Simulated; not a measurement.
The calculation used DFT PBE, scalar-relativistic, plane waves, PAW. All cells share a 420 eV cutoff and Γ-centred k meshes spaced at most about 0.3 Å⁻¹ (about 0.25 or finer for metals, 2π included). No spin polarisation.

Each guess is relaxed in cell and atoms at zero pressure, on a coarse mesh first where it starts far from rest and then on a converged one. The steps can't lower the symmetry of the start, but it can rise. Energies are static (0 K, no zero-point motion).

Two unrelaxed guesses for MgH2Ir2:

Guess 1.

```
Mg H Ir
1.0
     3.76946    0.00000    0.00000
    -1.88473    3.26445    0.00000
     0.00000    0.00000    4.44628
Mg H Ir
1 2 2
Direct
  0.00000 0.00000 0.00000
  0.33333 0.66667 0.34807
  0.66667 0.33333 0.65193
  0.66667 0.33333 0.16211
  0.33333 0.66667 0.83789
```

Guess 2.

```
Mg H Ir
1.0
    -1.82808    1.82808    4.39226
     1.82808   -1.82808    4.39226
     1.82808    1.82808   -4.39226
Mg H Ir
1 2 2
Direct
  0.00000 0.00000 0.00000
  0.61870 0.61870 0.00000
  0.38130 0.38130 0.00000
  0.25000 0.75000 0.50000
  0.75000 0.25000 0.50000
```

Question: Where do they end, and which end is lower?

Answer: Guess 2 ends lower, by 247 meV/atom. Guess 1: P-3m1 at 10.9 Å³/atom → P-3m1 at 11.1 Å³/atom; Guess 2: I4/mmm at 11.7 Å³/atom → I4/mmm at 12.3 Å³/atom. Counting H atoms around Ir and Mg (those within 1.25 times the shortest such distance or 1.15 times the sum of covalent radii; the shortest distance is added where it is long for a bond), the end of guess 1 has Mg 6 from 2.6 Å, Ir 2 and the end of guess 2 has Mg 2 from 2.5 Å, Ir 4. End of guess 1. Conventional cell: a = 4.312 Å, c = 3.441 Å. Around Mg lie 6 H at 2.62 Å and 6 Ir at 2.66 Å; H has 2 Ir at 1.71–1.73 Å, 3 Ir at 2.49 Å and 3 Mg at 2.62 Å; Ir is surrounded by 2 H at 1.71–1.73 Å, 3 H at 2.49 Å and 3 Mg at 2.66 Å. End of guess 2. Conventional cell: a = 3.799 Å, c = 8.498 Å. Mg is surrounded by 2 H at 2.50 Å and 8 Ir at 2.85 Å; H is surrounded by 4 Ir at 1.94 Å and 1 Mg at 2.50 Å; Ir is surrounded by 4 H at 1.94 Å, 4 Ir at 2.69 Å and 4 Mg at 2.85 Å.

Ends held by symmetry can be saddle points. Even the lowest of the cells shown lies +0.09 eV/atom against the elements. Spin–orbit coupling, which can matter for Ir, is left out. With hydrogen, zero-point motion can shift such differences by 10 meV/atom or more. Some structure types and database cells were kept out of the candidates from the start, so a known form may be missing.
